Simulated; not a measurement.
Structures of Na3Se: which is lowest?

Plane-wave DFT with scalar-relativistic PAW potentials, cutoff 420 eV, Γ-centred meshes chosen by cell and gap, Gaussian smearing with energies taken to zero width. Every cell was relaxed (cell and atoms) in a run of its own, within the symmetry of its start. Functional: PBE.

Relaxed structures (starts from databases or built by putting these elements on another compound's sites):
A. P6/mmm, 4 atoms in the computed cell, a = 5.272 Å, c = 5.760 Å; sites (symmetry × multiplicity) Na -6m2 × 2 + 6/mmm × 1, Se 6/mmm × 1; start: built
B. Pm-3n, 8 atoms in the computed cell, a = 5.959 Å; sites (symmetry × multiplicity) Na -4m.2 × 6, Se m-3. × 2; start: built

Problem. Rank them by energy. Could pressure change the order?

Solution.
| structure | group | E − E(lowest) (meV/atom) | V (Å³/atom) | gap on mesh (eV) |
| --- | --- | --- | --- | --- |
| A | P6/mmm | 0.0 | 34.65 | 0.00 |
| B | Pm-3n | 96 | 26.45 | 0.00 |

A is lowest, 96 meV/atom under B. B is denser by 8.20 Å³/atom, so pressure favours it: ΔE/ΔV, with ΔE in eV and 1 eV/Å³ = 160.2 GPa, gives about 1.9 GPa for equal enthalpy if both cells were rigid, a rough figure since the two compress differently. Other structures may lie lower than all of these, and vibrations aren't counted.

Spin polarisation was left out, and a magnetic state may lie lower.

Run times: of two timed runs behind this (PBE cell relaxation; inputs of 4 to 8 atoms), the shorter took 74 s of wall time and the longer 2 min, on one thread of Arm Neoverse V1. Launch command: `dft run input.yaml --threads 1 --pin off --max-ram 2560MiB --backend cpu --events-out ev --progress --plain --runs-dir out`. The hosts were shared, so the times are rough. The program was a development build.
